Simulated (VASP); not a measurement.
# BAs: self-consistent run

BAs, F-43m (no. 216), 2 atoms in the cell. PBE, spin-orbit coupling; PAW potentials As, B (PBE set).

What the run is for: levels.

## Input

INCAR:
```
SYSTEM = BAs
  ADDGRID = .False.
  ALGO = Normal
  EDIFF = 1E-8
  EFERMI = MIDGAP
  ENCUT = 580
  GGA = PE
  GGA_COMPAT = .False.
  ISIF = 2
  ISMEAR = 0
  LASPH = .True.
  LCHARG = .False.
  LORBIT = 11
  LREAL = .False.
  LSORBIT = .True.
  LWAVE = .False.
  MAGMOM = 0 0 0 0 0 0
  NBANDS = 48
  NELM = 200
  PREC = Accurate
  SIGMA = 0.03
```

KPOINTS:
```
Automatic mesh
0
Gamma
  12 12 12
  0 0 0
```

POSCAR:
```
BAs
1.0
    0.0000000000      2.3885000000      2.3885000000
    2.3885000000      0.0000000000      2.3885000000
    2.3885000000      2.3885000000      0.0000000000
As B
1 1
Direct
    0.7500000000      0.7500000000      0.7500000000
    0.0000000000      0.0000000000      0.0000000000
```

Commands:
```
cat potpaw_PBE.64/As/POTCAR potpaw_PBE.64/B/POTCAR > POTCAR
mpirun -np 1 vasp_ncl > vasp.out
```

## Result

- Pressure (GPa): 3.43
- Gap on the mesh (eV): 1.119
- Fermi level (eV): 6.749

Levels at the zone centre (eV from the valence top there):

| 1 | 2 | 3 | 4 | 5 | 6 |
|---|---|---|---|---|---|
| 0.000 | 0.000 | 0.000 | 0.000 | 3.073 | 3.073 |

VASP 6.6.1 took 355 s on 1 core (Intel Xeon Platinum 8259CL @ 2.50GHz (Skylake/Cascade Lake)), a shared host.
